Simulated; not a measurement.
input.yaml

```yaml
crystal:
  lattice:
    - [-2.0118505317, 2.4471897728, 1.7939581894]
    - [2.4471897728, -2.0118505317, 1.7939581894]
    - [4.0984984601, 4.0984984601, -0.9966335721]
  atoms:
    - { symbol: "Y", position: [0.0416405376, 0.9583594624, 0.0], spin: -0.409 }
    - { symbol: "Y", position: [0.7083594624, 0.2916405376, 0.5], spin: -0.409 }
hamiltonian:
  xc: r2scan
  pseudopotentials:
    kind: paw
    paw:
      "Y": "pseudopotentials/Y.paw"
basis:
  ecutwfc: 500
  fft_grid_basis: typed
kpoints:
  mp_grid: { grid: [16, 16, 9], shift: [0, 0, 0] }
magnetization:
  spin_polarized: true
scf:
  occupations: { method: fermi_dirac, width: 0.05 }
output:
  write_density: true
  write_potential: true
  elf: true
  volumetric_format: npy
```

Terminal output

```
Engine: dft, x86_64-unknown-linux-gnu
Pseudopotentials: kind: paw
Pseudopotential: Y, paw, valence charge 11, recommended cutoff 500 eV (meta_gga) 
Functional definition: r2SCAN
  parameter k0 = 0.174
  parameter k1 = 0.065
  parameter a1 = 4.9479
  exchange = r2scan_x(k0 = k0, k1 = k1, a1 = a1)
  correlation = r2scan_c
Crystal: 2 atoms, lattice volume = 67.505 Å³
Basis set: ecut = 500 eV, 1737 PW (Γ), exchange–correlation on 108×108×180 points (64 copies of the dense FFT grid, shifted against one another)
Bands: 16, of which v1, the nominal top of the filled ones, is band 11 counted from 1 (10 counted from 0)
Symmetry: 4 space group operations
Space group: C2/c (ITA 15), of the structure as read, at distance tolerance 4.1e-5 Å
Magnetic group: BNS 15.85 (UNI 92), of the structure as read, at distance tolerance 4.1e-5 Å
k-points: 617 of 2304
Non-local potential: Y, projectors of the file, l = 0: 3, l = 1: 2, l = 2: 2, l = 3: 1
PAW form: soft (Blöchl's): semilocal exchange-correlation on the pseudo side does not see the compensation charge
PAW frozen core: Y, regenerated for the run's functional (the file was generated under x = pbe(κ = 0.804, μ = 0.2195149727645171), c = pbe(β = 0.06672455060314922))
PAW one-centre angular grid: Y, 590 points (default); XC on 160 Gauss nodes
Initial density: superposition of atomic densities (chi_scale 0.1, normalization cell)
Starting moments: Σ|m| = 0.818 μB on 2 of 2 sites
Initial wavefunctions: pseudopotential atomic-orbital guess
Functional: x = r2scan, c = r2scan; τ floored in thin density (d = 2e-4 eV/Å³)
iter 1 solved again at ethr=1.22e-3 eV; its pass at ethr=3.10e-3 eV (dr2=2.67e-1 eV) is discarded
SCF iter   1: F=—  HF=-7719.309948 eV  |F-HF|=—  |Δ(HF+E_count)|=         —  Δρ=1.14e-2 (↑6.18e-3 ↓1.14e-2)  dr2=2.79e-1  dr2_τ=2.28e-3  dr2_m=9.41e-3  M=-0.635 μB ∫|m|=0.635 μB  β_m=1.00  ethr=1.22e-3  ⟨swp⟩=1.9  Hψ=116236  notcnv=0
Mixer restart at iter 1: flushing history
spin=Collinear: Kerker preconditioning applied to the charge; magnetization (m = ρ↑ − ρ↓) channel mixes plain (no charge-response kernel on spin).
SCF iter   2: F=—  HF=-7719.461850 eV  |F-HF|=—  |Δ(HF+E_count)|=         —  Δρ=7.49e-3 (↑6.32e-3 ↓7.49e-3)  dr2=1.80e-1  dr2_τ=3.18e-4  dr2_m=2.37e-3  M=-0.734 μB ∫|m|=0.735 μB  β_m=1.00  ethr=1.22e-3  ⟨swp⟩=2.0  Hψ=29616  notcnv=0
Mixer restart at iter 2: flushing history
SCF iter   3: F=—  HF=-7719.473301 eV  |F-HF|=—  |Δ(HF+E_count)|=   1.15e-2  Δρ=6.04e-3 (↑5.92e-3 ↓6.04e-3)  dr2=1.20e-1  dr2_τ=4.65e-4  dr2_m=4.37e-3  M=-0.986 μB ∫|m|=0.990 μB  β_m=0.43  ethr=8.18e-4  ⟨swp⟩=2.0  Hψ=27105  notcnv=0  defer=1  κ⁻¹=1.0e0(r=1)
SCF iter   4: F=—  HF=-7719.476632 eV  |F-HF|=—  |Δ(HF+E_count)|=   3.33e-3  Δρ=3.07e-3 (↑3.07e-3 ↓1.59e-3)  dr2=1.16e-2  dr2_τ=8.13e-4  dr2_m=1.60e-3  M=-1.409 μB ∫|m|=1.457 μB  β_m=1.00  ethr=5.46e-4  ⟨swp⟩=2.6  Hψ=41691  notcnv=0  defer=1  κ⁻¹=2.8e-2(r=2)
SCF iter   5: F=—  HF=-7719.497252 eV  |F-HF|=—  |Δ(HF+E_count)|=   2.06e-2  Δρ=1.63e-3 (↑1.63e-3 ↓1.36e-3)  dr2=4.70e-3  dr2_τ=6.20e-5  dr2_m=3.52e-4  M=-1.454 μB ∫|m|=1.513 μB  β_m=1.00  ethr=5.28e-5  ⟨swp⟩=2.0  Hψ=38586  notcnv=0  defer=8  κ⁻¹=2.8e-2(r=3)
SCF iter   6: F=—  HF=-7719.499437 eV  |F-HF|=—  |Δ(HF+E_count)|=   2.18e-3  Δρ=9.06e-4 (↑6.40e-4 ↓9.06e-4)  dr2=1.29e-3  dr2_τ=1.33e-5  dr2_m=7.50e-5  M=-1.402 μB ∫|m|=1.465 μB  β_m=1.00  ethr=2.13e-5  ⟨swp⟩=2.5  Hψ=37244  notcnv=0  defer=8  κ⁻¹=6.7e-3(r=4)
SCF iter   7: F=—  HF=-7719.499652 eV  |F-HF|=—  |Δ(HF+E_count)|=   2.15e-4  Δρ=3.61e-4 (↑2.03e-4 ↓3.61e-4)  dr2=1.15e-4  dr2_τ=1.50e-6  dr2_m=2.00e-5  M=-1.357 μB ∫|m|=1.422 μB  β_m=1.00  ethr=5.84e-6  ⟨swp⟩=2.1  Hψ=30879  notcnv=0  defer=19  κ⁻¹=1.0e-3(r=5)
SCF iter   8: F=—  HF=-7719.499843 eV  |F-HF|=—  |Δ(HF+E_count)|=   1.91e-4  Δρ=1.34e-4 (↑9.58e-5 ↓1.34e-4)  dr2=7.52e-6  dr2_τ=2.85e-7  dr2_m=5.22e-6  M=-1.338 μB ∫|m|=1.402 μB  β_m=1.00  ethr=5.24e-7  ⟨swp⟩=2.0  Hψ=32634  notcnv=0  defer=19  κ⁻¹=4.9e-5(r=6)
SCF iter   9: F=—  HF=-7719.499768 eV  |F-HF|=—  |Δ(HF+E_count)|=   7.54e-5  Δρ=6.55e-5 (↑5.50e-5 ↓6.55e-5)  dr2=2.35e-6  dr2_τ=1.13e-7  dr2_m=1.37e-6  M=-1.342 μB ∫|m|=1.403 μB  β_m=1.00  ethr=3.42e-8  ⟨swp⟩=2.3  Hψ=34503  notcnv=0  defer=19  κ⁻¹=1.1e-5(r=7)
SCF iter  10: F=—  HF=-7719.499756 eV  |F-HF|=—  |Δ(HF+E_count)|=   1.21e-5  Δρ=3.11e-5 (↑3.11e-5 ↓3.01e-5)  dr2=7.09e-7  dr2_τ=4.06e-8  dr2_m=3.17e-7  M=-1.345 μB ∫|m|=1.404 μB  β_m=1.00  ethr=1.07e-8  ⟨swp⟩=2.2  Hψ=34323  notcnv=0  defer=19  κ⁻¹=1.4e-6(r=8)
SCF iter  11: F=—  HF=-7719.499758 eV  |F-HF|=—  |Δ(HF+E_count)|=   1.90e-6  Δρ=1.34e-5 (↑1.33e-5 ↓1.34e-5)  dr2=2.27e-7  dr2_τ=4.01e-9  dr2_m=4.00e-8  M=-1.347 μB ∫|m|=1.406 μB  β_m=1.00  ethr=3.22e-9  ⟨swp⟩=2.0  Hψ=33963  notcnv=0  defer=19  κ⁻¹=2.9e-7(r=8)
SCF iter  12: F=—  HF=-7719.499758 eV  |F-HF|=—  |Δ(HF+E_count)|=   7.48e-7  Δρ=6.57e-6 (↑6.57e-6 ↓6.31e-6)  dr2=4.55e-8  dr2_τ=7.07e-10  dr2_m=1.18e-8  M=-1.348 μB ∫|m|=1.406 μB  β_m=1.00  ethr=1.03e-9  ⟨swp⟩=2.1  Hψ=31702  notcnv=0  defer=19  κ⁻¹=2.2e-6(r=8)
SCF iter  13: F=—  HF=-7719.499759 eV  |F-HF|=—  |Δ(HF+E_count)|=   4.21e-7  Δρ=2.76e-6 (↑2.76e-6 ↓1.76e-6)  dr2=7.24e-9  dr2_τ=1.22e-10  dr2_m=1.59e-9  M=-1.348 μB ∫|m|=1.407 μB  β_m=1.00  ethr=2.07e-10  ⟨swp⟩=2.8  Hψ=35730  notcnv=0  defer=19  κ⁻¹=6.6e-7(r=8)
SCF iter  14: F=—  HF=-7719.499759 eV  |F-HF|=—  |Δ(HF+E_count)|=   4.10e-8  Δρ=1.83e-6 (↑1.83e-6 ↓1.57e-6)  dr2=2.50e-9  dr2_τ=1.21e-10  dr2_m=1.26e-9  M=-1.348 μB ∫|m|=1.407 μB  β_m=1.00  ethr=3.29e-11  ⟨swp⟩=1.1  Hψ=58185  notcnv=0  κ⁻¹=8.6e-7(r=8)
SCF iter  15: F=-7719.499759 eV  HF=-7719.499759 eV  |F-HF|=2.12e-9  |Δ(HF+E_count)|=   1.96e-8  Δρ=8.10e-7 (↑8.10e-7 ↓7.04e-7)  dr2=6.96e-10  dr2_τ=1.38e-11  dr2_m=2.47e-10  M=-1.349 μB ∫|m|=1.407 μB  ethr=1.14e-11  ⟨swp⟩=3.0  Hψ=41788  notcnv=0
SCF 1 converged in 15 iterations: F = -7719.499759 eV  dr2 = 6.96e-10
the search or the solves at the SCF's close seem to have found levels that the self-consistency loop had missed (the run counts 6). By its estimate they hold under 1e-12 electrons; where the run keeps them, the occupations were computed again with them
this state was not tested for a lower state beside it, because the mixer in use, unlike msr1, does not test its closes by its own steps (another_mixer; see scf.mixing.algorithm and scf.lower_state_search)
SCF converged after 15 iterations
Magnetization: -1.3485 μB (10.3257 up, 11.6743 down)
Absolute magnetization: 1.4073 μB (∫|ρ↑−ρ↓|, with the PAW one-centre terms)
Spin contamination: 0.0455 ħ² per cell (⟨S²⟩ above its minimum at these occupations)
Per-site moments (μB) at R_I (Å): [(-0.4026840654031978, 1.4908228786271365), (-0.40268406540319784, 1.4908228786271365)]
Free energy (F): -7719.499759 eV
Harris-Foulkes:  -7719.499759 eV  (|F-HF|=2.12e-9)
Internal energy: -7719.485094 eV  (E = F + TS)
E sigma→0 (E₀):  -7719.492426 eV
Entropy (-TS):   -0.014665 eV (-7.332 meV/atom)
Fermi energy:    9.166634 eV
--- Per-component energies (eV) ---
  E_band       = -268.180603
  E_kinetic    = 607.288875
  E_local      = -1243.994511  (includes V_loc(G=0)·N_el)
  E_nonlocal   = 99.468629
  E_hartree    = 393.112473
  E_xc         = -334.730940
  E_vxc        = -442.239836  (∫ρ·V_xc dr)
  E_paw        = -5683.227923  (= ΣΔE_a)
  E_vpaw       = -99.120089  (= ΣTr[D̂ρ^β])
  E_aug_tail   = 0.000006  (compensation charges beyond the density's cutoff)
  E_vtau       = 24.191175  (kinetic-family band-sum trace: ∫τ·v_τ [+ j·A + Jᵃ·Aᵃ] dr)
  E_ewald      = -1557.093797
  E_core_change = -0.307907  (= ΣΔE_core)
  E_smearing   = -0.014665  (= −TS)
  E_closure    = 0.000000  (closes the sum)
  Σ components = -7719.499759   (vs F -7719.499759, Δ=0.00e0)
--- Band table (eV; the first three rows and the last of 1234) ---
  k-point 0 ↑: bands = ["-35.1172", "-35.0572", "-14.6884", "-14.2299", "-14.2298", "-14.1726", "-14.1604", "-14.1604", "4.6247", "7.7570", "9.8861", "11.2497", "11.2515", "11.3640", "11.8715", "11.8725"]
  k-point 1 ↑: bands = ["-35.1154", "-35.0590", "-14.6736", "-14.2278", "-14.2277", "-14.1890", "-14.1625", "-14.1625", "4.7019", "7.6483", "9.8826", "11.2145", "11.2162", "11.2995", "11.8054", "11.8063"]
  k-point 2 ↑: bands = ["-35.1102", "-35.0643", "-14.6306", "-14.2357", "-14.2218", "-14.2217", "-14.1686", "-14.1686", "4.9289", "7.3301", "9.9169", "11.1181", "11.1549", "11.1565", "11.6431", "11.6440"]
  k-point 616 ↓: bands = ["-35.2358", "-35.2321", "-14.8916", "-14.8734", "-14.5208", "-14.5086", "-14.4924", "-14.4865", "7.0843", "7.3042", "8.5537", "8.6302", "10.2334", "10.2859", "11.7249", "12.2633"]
```

A run of the calculation behind this (2 atoms in its input) took 2 min of wall time on 2 threads of Arm Neoverse V2, with a peak memory of 1.5 GiB. Command: `dft run input.yaml --threads 2 --pin off --max-ram 6144MiB --backend cpu --events-out ev --progress --plain --runs-dir out`. The host was shared, so the time is rough. The program was a development build.
